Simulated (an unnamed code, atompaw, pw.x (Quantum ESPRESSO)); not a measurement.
# Equation-of-state test of one PAW (atompaw) potential (nitrogen)

```json
{"Element": "nitrogen (N)", "Generator": "atompaw 4.2.0.5", "Type": "PAW", "Functional": "PBE", "Relativity": "scalar-relativistic", "Frozen core": "[He]", "Valence charge": "5", "Reference configuration": "2s1 2p4", "Partial waves": "2s (bound): rc 1.85 bohr; 2s channel at 3 Ry: rc 0.65 bohr; 2p (bound): rc 1.85 bohr; 2p channel at 0.85 Ry: rc 1.85 bohr; 3d channel at -0.1 Ry: rc 1.85 bohr; 3d channel at 1.7 Ry: rc 1.80 bohr", "Local potential": "bessel scheme, radius 1.55 bohr", "Core correction": "smooth core density matched at 1.05 bohr", "Augmentation charge": "gaussian compensation charge, radius 1.55 bohr; PAW radius 1.85 bohr; waves and projectors: custom polynom vanderbiltortho"}
```

Atomic tests: cutoffs needed: 21 Ry and 35 Ry (the cutoffs (Ry, on a coarse ladder) from which the occupation-weighted sum of valence levels, in a spherical-Bessel basis at the reference potential, stays within 10 and 1 mRy of its value at 400 Ry); ghost test: ghost state, extra bound levels that the all-electron valence spectrum of the same l lacks: s at -8.4 eV; a true bound ghost makes a file unfit for plane-wave use (spherical-Bessel basis up to 400 Ry, 20 bohr box); lowest eigenvalue of the overlap operator: 0.85 (s channel).

Crystal test: fcc N in pw.x 7.5, no spin, 18³ k-points, Fermi–Dirac smearing 0.01 Ry, cutoffs 45/450 Ry. The reference is all-electron LAPW (unnamed code) with the same functional, mesh and smearing; V0 and B0 come from Birch–Murnaghan fits to the pressures at five volumes. Errors are pseudo minus all-electron; Δ is the rms difference of the E(V) curves that follow from these fits, minima aligned, over ±6 % about the mean V0. Mesh and smearing are coarse, so the numbers serve the comparison and aren't converged zero-temperature values; the lattice is a test structure that the element need not adopt. Spin polarisation is left out.

```
V (Å³/atom)  P all-electron (GPa)  P pseudo (GPa)
      7.222                 10.44            8.45
      7.412                  5.03            3.16
      7.602                  0.28           -1.51
      7.792                 -3.90           -5.60
      7.982                 -7.58           -9.20
```

All-electron: a0 = 3.123 Å (V0 = 7.61 Å³/atom), B0 = 177.0 GPa.

Pseudopotential: mean pressure error (GPa): -1.79; a0 (Å): 3.112; a0 error (%): -0.33; B0 error (%): +2.1; Δ (meV/atom): 3.0. Note: ghost state, extra bound levels that the all-electron valence spectrum of the same l lacks: s at -8.4 eV. A true bound ghost makes a file unfit for plane-wave use. The logarithmic derivative shows an extra or strongly shifted pseudo pole above the reference energy (s near -0.67 Ry).

At the middle volume, how do free energy and pressure move when the wave cutoff is lowered (ecutrho held at 450 Ry)?

```
cutoff (Ry)  shift of F (meV/atom)  shift of P (GPa)
         20                  +43.9             -3.27
         27                  +22.3             +0.61
         36                   +7.6             +0.01
```

The 8 pw.x runs together took about 40 s on one core of a shared server CPU.
